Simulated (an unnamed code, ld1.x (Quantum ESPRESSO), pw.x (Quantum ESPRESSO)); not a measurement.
Equation-of-state test of one PAW potential (H (Z = 1))

- Element: H
- Generator: ld1.x (Quantum ESPRESSO) 7.5
- Type: PAW
- Functional: PBE
- Relativity: scalar-relativistic
- Frozen core: none
- Valence charge: 1
- Reference configuration: 1s1
- Partial waves: 1s (bound): rcut 1.25, rcutus 1.35 bohr; 1s channel at -0.15 Ry: rcut 1.25, rcutus 1.35 bohr; 2p channel at 0.05 Ry: rcut 1.05, rcutus 1.40 bohr
- Local potential: all-electron potential smoothed inside 1.05 bohr (lloc = -2)
- Core correction: none
- Augmentation charge: BESSEL, radius 0.75 bohr

Atomic tests: cutoffs needed: 12 Ry and 21 Ry (the cutoffs (Ry, on a coarse ladder) from which the occupation-weighted sum of valence levels, in a spherical-Bessel basis at the reference potential, stays within 10 and 1 mRy of its value at 400 Ry); ghost test: no extra level below or beside the all-electron valence levels (s, p, d, f tested) (spherical-Bessel basis up to 400 Ry, 20 bohr box); lowest eigenvalue of the overlap operator: 0.91 (p channel).

Crystal test: bcc H in pw.x 7.5, no spin, 18³ k-points, Fermi–Dirac smearing 0.01 Ry, cutoffs 40/320 Ry. The reference is all-electron LAPW (unnamed code) with the same functional, mesh and smearing; V0 and B0 come from Birch–Murnaghan fits to the pressures at five volumes. Errors are pseudo minus all-electron; Δ is the rms difference of the E(V) curves that follow from these fits, minima aligned, over ±6 % about the mean V0. Mesh and smearing are coarse, so the numbers serve the comparison and aren't converged zero-temperature values; the lattice is a test structure that the element need not adopt.

```tsv
V (Å³/atom)	P all-electron (GPa)	P pseudo (GPa)
2.881	3.34	3.59
2.957	0.38	0.62
3.033	-2.27	-2.05
3.109	-4.64	-4.44
3.185	-6.78	-6.59
```

All-electron: a0 = 1.811 Å (V0 = 2.97 Å³/atom), B0 = 107.8 GPa.

Pseudopotential: mean pressure error (GPa): +0.22; a0 (Å): 1.812; a0 error (%): +0.07; B0 error (%): -0.1; Δ (meV/atom): 0.2.

At the middle volume, how do free energy and pressure move when the wave cutoff is lowered (ecutrho held at 320 Ry)?

| cutoff (Ry) | shift of F (meV/atom) | shift of P (GPa) |
| --- | --- | --- |
| 18 | +29.1 | -4.78 |
| 24 | +5.4 | -1.20 |
| 32 | +0.2 | -0.03 |

Input at the middle volume:

```
&control
  calculation='scf', prefix='x', pseudo_dir='./', outdir='./tmp', tstress=.true., disk_io='none'
/
&system
  ibrav=0, nat=1, ntyp=1, ecutwfc=40, ecutrho=320, nbnd=7,
  occupations='smearing', smearing='fd', degauss=0.01
/
&electrons
  conv_thr=1e-09, mixing_beta=0.4, electron_maxstep=70
/
ATOMIC_SPECIES
H 1.0 H.UPF
CELL_PARAMETERS angstrom
  -0.91187954 0.91187954 0.91187954
  0.91187954 -0.91187954 0.91187954
  0.91187954 0.91187954 -0.91187954
ATOMIC_POSITIONS crystal
H 0.0000 0.0000 0.0000
K_POINTS automatic
18 18 18 0 0 0
```

```bash
pw.x < H.scf.in > H.scf.out
```

Lines of the output:

```
Message from routine setup:
     using ibrav=0 with symmetry is DISCOURAGED, use correct ibrav instead
     lattice parameter (alat)  =       2.9847  a.u.
     unit-cell volume          =      20.4677 (a.u.)^3
     number of electrons       =         1.00
     number of Kohn-Sham states=            7
     kinetic-energy cutoff     =      40.0000  Ry
     charge density cutoff     =     320.0000  Ry
     scf convergence threshold =      1.0E-09
     Exchange-correlation= SLA  PW   PBX  PBC
     number of k points=   195  Fermi-Dirac smearing, width (Ry)=  0.0100
     iteration #  1     ecut=    40.00 Ry     beta= 0.40
     total energy              =      -1.07512328 Ry
     estimated scf accuracy    <       0.00000171 Ry
     iteration #  2     ecut=    40.00 Ry     beta= 0.40
     total energy              =      -1.07511823 Ry
     estimated scf accuracy    <       0.00000063 Ry
     iteration #  3     ecut=    40.00 Ry     beta= 0.40
     the Fermi energy is     3.5841 ev
!    total energy              =      -1.07511828 Ry
     estimated scf accuracy    <          1.3E-10 Ry
     smearing contrib. (-TS)   =      -0.00045122 Ry
     The total energy is F=E-TS. E is the sum of the following terms:
     one-electron contribution =       0.62645196 Ry
     hartree contribution      =       0.01914951 Ry
     xc contribution           =      -0.66467407 Ry
     ewald contribution        =      -1.05595055 Ry
     one-center paw contrib.   =       0.00035610 Ry
     convergence has been achieved in   3 iterations
          total   stress  (Ry/bohr**3)                   (kbar)     P=      -20.48
     Message from routine punch:
     Nothing written, as per user request (disk_io='none')
```

The run at the middle volume (195 k-points, 3 iterations) took about 1.4 s on one core of a shared host (Neoverse-V1, 32 threads, 247 GiB, load 35).
